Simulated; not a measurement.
Method: DFT PBE, scalar-relativistic, plane waves, PAW. The final run on the 3-atom cell used 420 eV, a Γ-centred 22×22×22 mesh, 0.10 eV smearing and collinear spin.

Formation energies are uncorrected and refer to the elements' standard structures at the same level.

Question: Suggest a trial structure for a tetragonal metal with formula VSe₂, with a formation energy near −0.44 eV/atom, a density near 5.5 g/cm³ and a net moment near 0.2 μB per atom, in a cell of 3 atoms. Its symmetry should be I4/mmm (No. 139).

Answer: VSe₂, space group I4/mmm (No. 139). V is surrounded by 8 Se at 2.64 Å and 4 V at 3.03 Å; Se has 4 V at 2.64 Å and 5 Se at 3.03–3.07 Å.

Space group I4/mmm (No. 139). a = 3.035 Å, b = 3.035 Å, c = 13.749 Å, α = 90.00°, β = 90.00°, γ = 90.00°
```json
{"atom": "V", "site": "2a", "symmetry": "4/mmm", "x": "0.0000", "y": "0.0000", "z": "0.0000"}
{"atom": "Se", "site": "4e", "symmetry": "4mm", "x": "0.5000", "y": "0.5000", "z": "0.1115"}
```

The volume per atom is 21.1 Å³. The density is 5.5 g/cm³, the formation energy is −0.44 eV/atom and the gap on the 22×22×22 mesh of the 3-atom cell is 0 eV (a metal). The net moment per atom is 0.20 μB and the moment by site is V 0.6 μB.

It was reached by relaxing an invented guess, and it needn't be the stable form of this composition. The answer needn't be unique; the calculation gave this one.

Weakly bound directions are ill-defined at this level, which has no dispersion term. No Hubbard U is applied to the 3d shell of V. The reference form of Se is held partly by dispersion forces, which this level lacks. The magnetic state reached may not be the lowest. A structure relaxed within its symmetry needn't be a true minimum. Site moments count only spheres around the atoms; the net moment includes the space between them.

Wall-clock times with 3 atoms in the input, where recorded: PBE single point, 8.2 s; PBE cell relaxation (2 runs), 3.6 to 11 min each. They ran on one thread of Intel Xeon 6975P-C (Granite Rapids). Launch command: `dft run input.yaml --threads 1 --pin off --max-ram 2560MiB --backend cpu --events-out ev --progress --plain --runs-dir out`. Each time covers all that its run computed. The hosts were shared with other jobs. The program was a development build.
